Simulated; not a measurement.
The elements of this relaxed trial crystal are hidden behind letters.

```
lattice vectors (Å)
  -1.5773    1.5773    6.6237
   1.5773   -1.5773    6.6237
   1.5773    1.5773   -6.6237
fractional positions
X 0.0000 0.0000 0.0000
Z 0.6723 0.6723 0.0000
Z 0.3277 0.3277 0.0000
Q 0.8260 0.8260 0.0000
Q 0.5000 0.5000 0.0000
Q 0.1740 0.1740 0.0000
```

Computed with DFT PBE, scalar-relativistic, plane waves, PAW. Plane waves to 420 eV, a 16×16×16 mesh through Γ for the 6-atom cell and 0.01 eV Gaussian smearing; no spin polarisation.

* Space group: I4/mmm (No. 139)
* Conventional cell: a = 3.155 Å, c = 13.247 Å
* Volume per atom: 10.99 Å³
* Density: 7.46 g/cm³
* Formation energy: +0.211 eV/atom
* Gap on the 16×16×16 mesh of the 6-atom cell: 0.19 eV

Energies are uncorrected and count from the elements' standard states at the same level.

Task: X is a p-block element of period 5, Z is a p-block element of period 4 and Q is a p-block element of period 2. Which elements are they?

Result: X = In, Z = Ga, Q = N, so the formula is InGa2N3. Density times volume gives a mean mass of 7.46 × 10.99/1.6605 = 49.4 u per atom, and this set has 49.4 u. In is surrounded by 6 N at 2.23–2.31 Å; Ga has 1 N at 2.04 Å and 5 N at 2.23–2.28 Å; N on a site of symmetry 4mm has 1 Ga at 2.04 Å, 4 Ga at 2.23 Å and 1 In at 2.31 Å; 1 more site not described. Other sets within the hints have nearly the same mass, so mass alone doesn't settle it; this one was computed.

Kohn–Sham gaps at this level usually fall short of measured ones. A structure relaxed within its symmetry needn't be a true minimum. Another cell of InGa2N3 relaxed alike, in P-3m1, lies 22 meV/atom lower, so this cell isn't the stable form at this level.

Wall-clock times with 6 atoms in the input, where recorded: PBE single point (2 runs), 4.2 to 15 s each; PBE cell relaxation (3 runs), 28 to 99 s each. They ran on one thread of Intel Xeon Platinum 8488C (Sapphire Rapids). Launch command: `dft run input.yaml --threads 1 --pin off --max-ram 2560MiB --backend cpu --events-out ev --progress --plain --runs-dir out`. The times give a sense of scale, and aren't a controlled comparison. The hosts were shared, and the program was a development build.
